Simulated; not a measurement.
Method: DFT PBE, scalar-relativistic, plane waves, PAW. All cells share a 420 eV cutoff and Γ-centred k meshes spaced about 0.3 Å⁻¹ or finer (0.25 for metals, 2π included). No spin polarisation.

A search over trial structures of Si5N gave this relaxed cell.

```yaml
crystal:
  lattice:
    - [5.76693, 0.00000, 0.00000]
    - [0.39392, 5.91798, 0.00000]
    - [0.85792, 2.12003, 5.82740]
  atoms:
    - { symbol: Si, position: [0.89608, 0.92793, 0.99909] }
    - { symbol: Si, position: [0.39398, 0.91379, 0.01639] }
    - { symbol: Si, position: [0.94528, 0.30375, 0.37330] }
    - { symbol: Si, position: [0.35312, 0.24589, 0.39941] }
    - { symbol: Si, position: [0.45992, 0.31220, 0.00886] }
    - { symbol: Si, position: [0.87963, 0.33279, 0.98733] }
    - { symbol: Si, position: [0.68501, 0.98955, 0.56120] }
    - { symbol: Si, position: [0.20028, 0.59391, 0.78561] }
    - { symbol: Si, position: [0.79416, 0.69030, 0.38792] }
    - { symbol: Si, position: [0.38933, 0.63591, 0.40505] }
    - { symbol: N, position: [0.66698, 0.87393, 0.86184] }
    - { symbol: N, position: [0.16956, 0.84672, 0.88065] }
```

Question: Does it survive phonon and random-displacement tests?

Answer: As far as tested, yes. The phonons at Γ show no imaginary mode. After random moves of the atoms it relaxes back. Other q points weren't tested. The optical modes at Γ run from 129 to 831 cm⁻¹ without the long-range field that lifts LO modes in polar insulators. Si on its first site is surrounded by 2 N at 1.76–1.77 Å and 2 Si at 2.37 Å; Si on its second site has 2 N at 1.78 Å and 2 Si at 2.40–2.42 Å; Si on its third site is surrounded by 4 Si at 2.34–2.44 Å; N on its first site has 3 Si at 1.76–1.78 Å; 8 more sites not described.

Wall time of the runs, where recorded: PBE cell relaxation (12 atoms), 69 s on one thread; PBE phonon run, 10 min on 3 threads. They ran on AMD EPYC 9R45 (Zen 5). Launch command of the longer: `dft run input.yaml --threads 3 --pin off --max-ram 7680MiB --backend cpu --events-out ev --progress --plain --runs-dir out`. The times give a sense of scale, and aren't a controlled comparison. The hosts were shared with other jobs. The program was a development build.
